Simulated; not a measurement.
Input

```yaml
crystal:
  lattice:
    - [2.2672586491, 1.3090023913, 4.1166667488]
    - [-2.2672586491, 1.3090023913, 4.1166667488]
    - [0.0, -2.6180047827, 4.1166667487]
  atoms:
    - { symbol: Bi, position: [0.2317091399, 0.2317091399, 0.2317091399] }
    - { symbol: Bi, position: [0.7682908601, 0.7682908601, 0.7682908601] }
hamiltonian:
  xc: r2scan
  pseudopotentials:
    kind: paw
    paw:
      Bi: "pseudopotentials/Bi.paw"
basis:
  ecutwfc: 500
  fft_grid_basis: typed
kpoints:
  mp_grid: { grid: [9, 9, 9], shift: [0, 0, 0] }
magnetization:
  spin_polarized: false
scf:
  occupations: { method: fermi_dirac, width: 0.3 }
  lower_state_search: "off"
output:
  stress: true
  write_density: true
  write_potential: true
  elf: true
  volumetric_format: npy
```

and its output:

```
band count auto-derived: 21 (N_el = 30.0; filled up to band 15; 19 by the electrons, moments and atoms)
Engine: dft, aarch64-unknown-linux-gnu
Pseudopotentials: kind: paw
Pseudopotential: Bi, paw, valence charge 15, recommended cutoff 500 eV (meta_gga) 
Functional definition: r2SCAN
  parameter k0 = 0.174
  parameter k1 = 0.065
  parameter a1 = 4.9479
  exchange = r2scan_x(k0 = k0, k1 = k1, a1 = a1)
  correlation = r2scan_c
Crystal: 2 atoms, lattice volume = 73.306 Å³
Basis set: ecut = 500 eV, 1857 PW (Γ), exchange–correlation on 144×144×144 points (64 copies of the dense FFT grid, shifted against one another)
Bands: 21, of which v1, the nominal top of the filled ones, is band 15 counted from 1 (14 counted from 0)
Symmetry: 12 space group operations
Space group: R-3m (ITA 166), of the structure as read, at distance tolerance 4.2e-5 Å
k-points: 85 of 729
Non-local potential: Bi, projectors of the file, l = 0: 2, l = 1: 2, l = 2: 2, l = 3: 2
PAW form: soft (Blöchl's): semilocal exchange-correlation on the pseudo side does not see the compensation charge
PAW frozen core: Bi, regenerated for the run's functional (the file was generated under x = pbe(κ = 0.804, μ = 0.2195149727645171), c = pbe(β = 0.06672455060314922))
PAW one-centre angular grid: Bi, 590 points (default); XC on 160 Gauss nodes
Initial density: superposition of atomic densities (neutral atoms: chi_scale 0, normalization atom), corrected by the library's trained network
Initial wavefunctions: pseudopotential atomic-orbital guess
Functional: x = r2scan, c = r2scan; τ floored in thin density (d = 2e-4 eV/Å³)
SCF iter   1: F=-24822.183177 eV  HF=-24822.178585 eV  |F-HF|=4.59e-3  |Δ(HF+E_count)|=         —  Δρ=3.05e-3  dr2=4.44e-3  dr2_τ=1.73e-3  ethr=1.77e-3  ⟨swp⟩=6.0  Hψ=8510  notcnv=0
SCF iter   2: F=-24822.185536 eV  HF=-24822.185053 eV  |F-HF|=4.83e-4  |Δ(HF+E_count)|=   6.47e-3  Δρ=1.78e-3  dr2=1.47e-3  dr2_τ=7.26e-5  ethr=1.48e-5  ⟨swp⟩=3.2  Hψ=4569  notcnv=0
SCF iter   3: F=-24822.185981 eV  HF=-24822.185941 eV  |F-HF|=4.04e-5  |Δ(HF+E_count)|=   8.88e-4  Δρ=3.52e-4  dr2=8.68e-5  dr2_τ=2.98e-6  ethr=4.90e-6  ⟨swp⟩=2.1  Hψ=3198  notcnv=0
SCF iter   4: F=-24822.186021 eV  HF=-24822.186021 eV  |F-HF|=8.10e-7  |Δ(HF+E_count)|=   7.97e-5  Δρ=1.05e-4  dr2=1.41e-5  dr2_τ=2.43e-7  ethr=2.89e-7  ⟨swp⟩=2.0  Hψ=2215  notcnv=0
SCF iter   5: F=-24822.186023 eV  HF=-24822.186023 eV  |F-HF|=5.41e-7  |Δ(HF+E_count)|=   2.56e-6  Δρ=2.91e-5  dr2=1.64e-6  dr2_τ=1.05e-8  ethr=4.69e-8  ⟨swp⟩=2.0  Hψ=2214  notcnv=0
SCF iter   6: F=-24822.186023 eV  HF=-24822.186023 eV  |F-HF|=6.34e-9  |Δ(HF+E_count)|=   2.41e-7  Δρ=1.00e-5  dr2=1.06e-7  dr2_τ=4.06e-9  ethr=5.48e-9  ⟨swp⟩=2.0  Hψ=2215  notcnv=0
SCF iter   7: F=-24822.186023 eV  HF=-24822.186023 eV  |F-HF|=4.80e-10  |Δ(HF+E_count)|=   2.43e-8  Δρ=3.34e-6  dr2=1.63e-8  dr2_τ=8.81e-11  ethr=3.33e-10  ⟨swp⟩=11.1  Hψ=13969  notcnv=0
SCF 1 converged in 7 iterations: F = -24822.186023 eV  dr2 = 1.63e-8
SCF converged after 7 iterations
Free energy (F): -24822.186023 eV
Harris-Foulkes:  -24822.186023 eV  (|F-HF|=4.80e-10)
Internal energy: -24821.989610 eV  (E = F + TS)
E sigma→0 (E₀):  -24822.087816 eV
Entropy (-TS):   -0.196413 eV (-98.206 meV/atom)
Fermi energy:    9.172123 eV
--- Per-component energies (eV) ---
  E_band       = -254.468629
  E_kinetic    = 602.226721
  E_local      = -3189.737795  (includes V_loc(G=0)·N_el)
  E_nonlocal   = 1121.604564
  E_hartree    = 1046.723069
  E_xc         = -280.533768
  E_vxc        = -311.506176  (∫ρ·V_xc dr)
  E_paw        = -21377.894131  (= ΣΔE_a)
  E_vpaw       = -592.228292  (= ΣTr[D̂ρ^β])
  E_aug_tail   = -0.000561  (compensation charges beyond the density's cutoff)
  E_vtau       = 21.726473  (kinetic-family band-sum trace: ∫τ·v_τ [+ j·A + Jᵃ·Aᵃ] dr)
  E_ewald      = -2746.128802
  E_core_change = 1.751094  (= ΣΔE_core)
  E_smearing   = -0.196413  (= −TS)
  E_closure    = 0.000000  (closes the sum)
  Σ components = -24822.186023   (vs F -24822.186023, Δ=0.00e0)
--- Stress (GPa, compression-positive) ---
        0.183336       0.000000      -0.000000
        0.000000       0.183336       0.000000
       -0.000000       0.000000       0.165356
  P = ⅓ Tr σ = 0.1773 GPa (1.773 kbar)
--- Band table (eV; the first three rows and the last of 85) ---
  k-point 0: bands = ["-14.6390", "-14.6390", "-14.4855", "-14.4855", "-14.4649", "-14.2959", "-14.2851", "-14.2851", "-14.1632", "-14.1632", "-4.4152", "1.3009", "7.3290", "7.8472", "7.8472", "11.4184", "11.9916", "11.9916", "15.1950", "15.4523", "15.4523"]
  k-point 1: bands = ["-14.6315", "-14.6277", "-14.4821", "-14.4783", "-14.4592", "-14.3015", "-14.2909", "-14.2881", "-14.1758", "-14.1711", "-4.2959", "1.0418", "7.4004", "7.7813", "7.8120", "11.3045", "11.5376", "11.7717", "14.7044", "15.0048", "15.5496"]
  k-point 2: bands = ["-14.6109", "-14.5952", "-14.4748", "-14.4584", "-14.4414", "-14.3208", "-14.3076", "-14.2945", "-14.2103", "-14.1923", "-3.9436", "0.3553", "7.4050", "7.7342", "7.8693", "10.4406", "11.0834", "11.2566", "14.5880", "15.2642", "16.1143"]
  k-point 84: bands = ["-14.5701", "-14.5676", "-14.4602", "-14.4558", "-14.4349", "-14.3220", "-14.3080", "-14.3054", "-14.2448", "-14.2395", "-3.2933", "-0.9650", "6.7787", "8.0074", "8.6860", "9.9202", "10.5019", "11.7463", "15.8828", "17.2931", "17.7388"]
```

Launched by

```sh
dft run input.yaml --threads 2 --pin off --max-ram 5120MiB --backend cpu --events-out ev --progress --plain --runs-dir out
```

On 2 threads of Arm Neoverse V1 (shared host) this took about 14 s of wall time and 27 s of CPU time, with 0.62 GiB at the peak.
